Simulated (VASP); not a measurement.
# InAs (F-43m) in VASP: single point with PBE

Aim: the single point of InAs with PBE.

Program: VASP 6.6.1. These are calculated values, not measurements. Logs are shortened: lines on timing, memory, paths and dates and some standing lists are left out, and cuts for length are marked.

**Experimental background.**

From a printed reference work, data compilation, for a bulk crystal of InAs at 4.2 K: band gap 0.418 eV (direct).

The runs below are set against these values where they give the same quantity.

## 1. The cell of the first run

The structure is cubic, space group F-43m (No. 216). Conventional cell: a = 6.189 Å, b = 6.189 Å, c = 6.189 Å, α = 90.00°, β = 90.00°, γ = 90.00°. Within 3.5 Å of In (site symmetry -43m) lie 4 As at 2.68 Å. Within 3.5 Å of As (site symmetry -43m) lie 4 In at 2.68 Å.

## 2. Single point, PBE (29.63 Å³/atom)

File INCAR:

```
ALGO = Normal
EDIFF = 1E-6
ENCUT = 500
GGA = PE
GGA_COMPAT = F
ISIF = 2
ISMEAR = 0
LASPH = T
LCHARG = F
LREAL = F
LWAVE = F
NBANDS = 16
NELM = 120
PREC = Accurate
SIGMA = 0.05
```

File KPOINTS:

```
k-points
0
Gamma
  6 6 6
```

File POSCAR:

```
InAs
1.0
    0.0000000000      3.0944157854      3.0944157854
    3.0944157854      0.0000000000      3.0944157854
    3.0944157854      3.0944157854      0.0000000000
In As
1 1
Direct
    0.0000000000      0.0000000000      0.0000000000
    0.2500000000      0.2500000000      0.2500000000
```

Potentials or basis: VASP PAW PBE potentials, release 64 (In_d, As).

Run with:

```
cat potpaw_PBE.64/In_d/POTCAR potpaw_PBE.64/As/POTCAR > POTCAR
mpirun -np 1 vasp_std > vasp.out
```

OUTCAR:

```text
EDIFF = 1E-6
   ENCUT = 500
   GGA = PE
   ISIF = 2
   ISMEAR = 0
   LASPH = T
   LREAL = F
   NELM = 120
   PREC = Accurate

 ion  position               nearest neighbor table
   1  0.000  0.000  0.000-   2 2.68   2 2.68   2 2.68   2 2.68
   2  0.250  0.250  0.250-   1 2.68   1 2.68   1 2.68   1 2.68

  LATTYP: Found a face centered cubic cell.
 ALAT       =     6.1888315708

  Lattice vectors:

 A1 = (   0.0000000000,   3.0944157854,   3.0944157854)
 A2 = (   3.0944157854,   0.0000000000,   3.0944157854)
 A3 = (   3.0944157854,   3.0944157854,   0.0000000000)

Analysis of symmetry for initial positions (statically):
=====================================================================
 Subroutine PRICEL returns:
 Original cell was already a primitive cell.

 Routine SETGRP: Setting up the symmetry group for a
 face centered cubic supercell.

 Subroutine GETGRP returns: Found 24 space group operations
 (whereof 24 operations were pure point group operations)
 out of a pool of 48 trial point group operations.

The static configuration has the point symmetry T_d .

Analysis of symmetry for dynamics (positions and initial velocities):
=====================================================================
 Subroutine PRICEL returns:
 Original cell was already a primitive cell.

 Routine SETGRP: Setting up the symmetry group for a
 face centered cubic supercell.

 Subroutine GETGRP returns: Found 24 space group operations
 (whereof 24 operations were pure point group operations)
 out of a pool of 48 trial point group operations.

The dynamic configuration has the point symmetry T_d .

 Subroutine INISYM returns: Found 24 space group operations
 (whereof 24 operations are pure point group operations),
 and found     1 'primitive' translations

----------------------------------------------------------------------------------------

                                     Primitive cell

  volume of cell :      59.2606

  direct lattice vectors                    reciprocal lattice vectors
     0.000000000  3.094415785  3.094415785    -0.161581389  0.161581389  0.161581389
     3.094415785  0.000000000  3.094415785     0.161581389 -0.161581389  0.161581389
     3.094415785  3.094415785  0.000000000     0.161581389  0.161581389 -0.161581389

  length of vectors
     4.376164771  4.376164771  4.376164771     0.279867175  0.279867175  0.279867175
[... 69 lines left out ...]
   LASPH  =      T    aspherical Exc in radial PAW
   ENCUT  =  500.0 eV  36.75 Ry    6.06 a.u.   7.98  7.98  7.98*2*pi/ulx,y,z
   NELM   =    120;   NELMIN=  2; NELMDL= -5     # of ELM steps
   EDIFF  = 0.1E-05   stopping-criterion for ELM
   LREAL  =      F    real-space projection
   EDIFFG = 0.1E-04   stopping-criterion for IOM
   NSW    =      0    number of steps for IOM
   IBRION =     -1    ionic relax: 0-MD 1-quasi-New 2-CG
   NFREE  =      0    steps in history (QN), initial steepest desc. (CG)
   ISIF   =      2    stress and relaxation
   ISYM   =      2    0-nonsym 1-usesym 2-fastsym
   POTIM  = 0.5000    time-step for ionic-motion
   TEBEG  =    0.0;   TEEND  =   0.0 temperature during run
   PSTRESS=    0.0 pullay stress
   NELECT =      18.0000    total number of electrons
   NUPDOWN=      -1.0000    fix difference up-down
   EMIN   =  10.00;   EMAX   =-10.00  energy-range for DOS
   EFERMI =   0.00;   METHOD = LEGACY
   ISMEAR =     0;   SIGMA  =   0.05  broadening in eV -4-tet -1-fermi 0-gaus
   EFERMI_NEDOS =   21; number of points for ismear=-14 and -15
   IALGO  =     38    algorithm
   IMIX   =      4    mixing-type and parameters
     AMIX     =   0.40;   BMIX     =  1.00
     AMIX_MAG =   1.60;   BMIX_MAG =  1.00
  volume/ion in A,a.u.               =      29.63       199.96
  Fermi-wavevector in a.u.,A,eV,Ry     =   1.100467  2.079581 16.477029  1.211027
  Thomas-Fermi vector in A             =   2.236878
   LORBIT       =      0    0 simple, 1 ext, 2 COOP (PROOUT), +10 PAW based schemes
   GGA     = PE    functional components
   LHFCALC =     F    Hartree Fock is set to
   AEXX    =    0.0000 exact exchange contribution
   IVDW    =     0    specifies the selected vdW correction
   LEPSILON=     F    determine dielectric tensor
   LRPA    =     F    only Hartree local field effects (RPA)
 non-spin polarized calculation
 Gauss-broadening in eV      SIGMA  =   0.05
  energy-cutoff  :      500.00
  volume of cell :       59.26
 maximum number of plane-waves:      1524
   NGX = 15   NGY = 15   NGZ = 15

 number of electron      18.0000010 magnetization

 Free energy of the ion-electron system (eV)
  ---------------------------------------------------
  ext. energy  EPLUGINS =         0.00000000
  ---------------------------------------------------
  free energy    TOTEN  =        -7.70259805 eV

  energy without entropy =       -7.70224096  energy(sigma->0) =       -7.70241950

 E-fermi :   3.8531     XC(G=0):  -8.7882

 val. band max:        3.8378727435   @ k =   0.0000   0.0000   0.0000
 cond. band min:       4.6439744038   @ k =   0.5000   0.0000   0.0000
 fundamental gap:      0.8061016603
 Fermi energy:         3.8531010979

 k-point     1 :       0.0000    0.0000    0.0000
  band No.  band energies     occupation
      1     -10.4356      2.00000
      2     -10.4356      2.00000
      3     -10.4356      2.00000
      4     -10.3365      2.00000
      5     -10.3365      2.00000
      6      -7.5969      2.00000
[... 281 lines left out ...]
      3     -10.3765      2.00000
      4     -10.3529      2.00000
      5     -10.3257      2.00000
      6      -5.8352      2.00000
[... 8 lines left out ...]
     15      15.0701      0.00000
     16      15.3596      0.00000

------------------------ aborting loop because EDIFF is reached ----------------------------------------

  FORCE on cell =-STRESS in cart. coord.  units (eV):
  Direction    XX          YY          ZZ          XY          YZ          ZX
  --------------------------------------------------------------------------------------
  -------------------------------------------------------------------------------------
  Total        0.0188169      0.0188169      0.0188169      0.0000000      0.0000000      0.0000000
  in kB        0.5087352      0.5087352      0.5087352      0.0000000      0.0000000      0.0000000
  external PRESSURE =       0.5087352 kB  Pullay stress =       0.0000000 kB

 VOLUME and BASIS-vectors are now :
 -----------------------------------------------------------------------------
  energy-cutoff  :      500.00
  volume of cell :       59.26
      direct lattice vectors                 reciprocal lattice vectors
     0.000000000  3.094415785  3.094415785    -0.161581389  0.161581389  0.161581389
     3.094415785  0.000000000  3.094415785     0.161581389 -0.161581389  0.161581389
     3.094415785  3.094415785  0.000000000     0.161581389  0.161581389 -0.161581389

 POSITION                                       TOTAL-FORCE (eV/Angst)
 -----------------------------------------------------------------------------------
      0.00000      0.00000      0.00000        -0.000000     -0.000000      0.000000
      1.54721      1.54721      1.54721         0.000000      0.000000     -0.000000
 -----------------------------------------------------------------------------------
    total drift:                               -0.000000     -0.000000      0.000000

  FREE ENERGIE OF THE ION-ELECTRON SYSTEM (eV)
  ---------------------------------------------------
  free  energy   TOTEN  =        -7.7025980483 eV

  energy  without entropy=       -7.7022409596  energy(sigma->0) =       -7.70241950
```

OSZICAR:

```text
N       E                     dE             d eps       ncg     rms          rms(c)
DAV:   1     0.111694276659E+03    0.11169E+03   -0.81119E+03   512   0.115E+03
DAV:   2    -0.595229540484E+00   -0.11229E+03   -0.10751E+03   600   0.285E+02
DAV:   3    -0.777048481159E+01   -0.71753E+01   -0.71531E+01   632   0.725E+01
DAV:   4    -0.795345021343E+01   -0.18297E+00   -0.18292E+00   688   0.132E+01
DAV:   5    -0.796123240259E+01   -0.77822E-02   -0.77821E-02   720   0.219E+00    0.408E+00
DAV:   6    -0.772044421916E+01    0.24079E+00   -0.37046E-01   816   0.958E+00    0.225E+00
DAV:   7    -0.770028344319E+01    0.20161E-01   -0.10329E-01   696   0.265E+00    0.697E-01
DAV:   8    -0.770171678340E+01   -0.14333E-02   -0.11915E-02   624   0.121E+00    0.162E-01
DAV:   9    -0.770238442141E+01   -0.66764E-03   -0.96965E-04   632   0.274E-01    0.983E-02
DAV:  10    -0.770254683219E+01   -0.16241E-03   -0.17372E-04   640   0.167E-01    0.524E-02
DAV:  11    -0.770259751367E+01   -0.50681E-04   -0.11133E-04   592   0.103E-01    0.325E-02
DAV:  12    -0.770259804834E+01   -0.53467E-06   -0.49314E-06   592   0.206E-02
   1 F= -.77025980E+01 E0= -.77024195E+01  d E =-.357089E-03
```

Wall time 11 s (1 thread of Intel Xeon (Emerald Rapids), shared host); peak memory 0.18 GiB.

Results:

```
Free energy            : -7.7026 eV
Pressure               : 0.1 GPa
Band gap on the k mesh : zero (filled and empty bands touch)
```

Caveat: semilocal functionals underestimate gaps, and a narrow one can read as zero; spin-orbit coupling is left out, which moves the levels of the heavy elements.

## 3. Against experiment

Step 2. Against the measured gap of InAs, 0.418 eV (direct; 4.2 K; a printed reference work, data compilation), the calculated 0.00 eV is off by -0.42 eV. Spin-orbit coupling on As, In is left out. The value is that of PBE on a finite k mesh, which can miss the band edges, without temperature or zero-point motion. Semilocal functionals fall short of measured gaps as a rule.

The gap in the log of VASP goes by the Fermi energy; the results here count the filled bands.